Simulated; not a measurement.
Hg4Se3S (ordering on zincblende) by several functionals

All numbers come from an electronic-structure code. The cell comes from a prototype generator: it can be a known phase or a hypothetical one. No magnetic order is allowed.

Structure: Hg4Se3S as one 8-atom ordering (P-43m) on the zincblende lattice, at its r2SCAN minimum. The symmetry is P-43m (No. 215, cubic); a = 6.120 Å in the conventional setting, 28.65 Å³ an atom. Around S lie 4 Hg at 2.58 Å; around Hg lie 1 S at 2.58 Å and 3 Se at 2.67 Å; around Se lie 4 Hg at 2.67 Å.

```cif
data_structure
_symmetry_space_group_name_H-M 'P 1'
_symmetry_Int_Tables_number 1
_cell_length_a 6.1199
_cell_length_b 6.1199
_cell_length_c 6.1199
_cell_angle_alpha 90.000
_cell_angle_beta 90.000
_cell_angle_gamma 90.000
_cell_volume 229.21
loop_
_atom_site_label
_atom_site_type_symbol
_atom_site_fract_x
_atom_site_fract_y
_atom_site_fract_z
_atom_site_occupancy
S1 S 0.00000 0.00000 0.00000 1
Hg1 Hg 0.75616 0.75616 0.75616 1
Se1 Se 0.50000 0.50000 0.00000 1
Hg2 Hg 0.24384 0.24384 0.75616 1
Se2 Se 0.50000 0.00000 0.50000 1
Hg3 Hg 0.24384 0.75616 0.24384 1
Se3 Se 0.00000 0.50000 0.50000 1
Hg4 Hg 0.75616 0.24384 0.24384 1
```

Relaxed lattice by functional, symmetry kept:

| functional | k mesh | a (Å) | volume (Å³/atom) |
| --- | --- | --- | --- |
| PBE | 4×4×4 | 6.192 | 29.67 |
| r2SCAN | 4×4×4 | 6.120 | 28.65 |

Band edges at fixed r2SCAN geometry:
```tsv
level	k mesh	gap (eV)	kind	edges	least direct gap (eV)
PBE	4×4×4	0	–	–	–
PBE+SOC	4×4×4	0	–	–	–
r2SCAN	4×4×4	0	–	–	–
```
All runs use a smearing of 0.02 eV.
Wave cutoffs: 420 eV, 500 eV (r2SCAN).

With r2SCAN the gap closes, the bands meeting at Γ. PBE+SOC gives a gap of zero: filled and empty bands touch at Γ.

No level opens a gap, but no hybrid is among them, and semilocal functionals can close a real gap.

Only the levels marked +SOC include spin-orbit coupling.

Time and hardware: 5 timed runs behind this (inputs of 8 atoms) took 10 to 53 s of wall time each (median 23 s), on 2 threads of AMD EPYC 7R13 (Zen 3), plus one NVIDIA H100 GPU for one of the runs. Of these: r2SCAN single point, 14 s on 2 threads; PBE band structure, 23 s on 2 threads; PBE relaxation, 42 s on 2 threads; r2SCAN relaxation, 53 s on 2 threads. The times give a sense of scale, and aren't a controlled comparison. The hosts were shared, and the program was a development build.
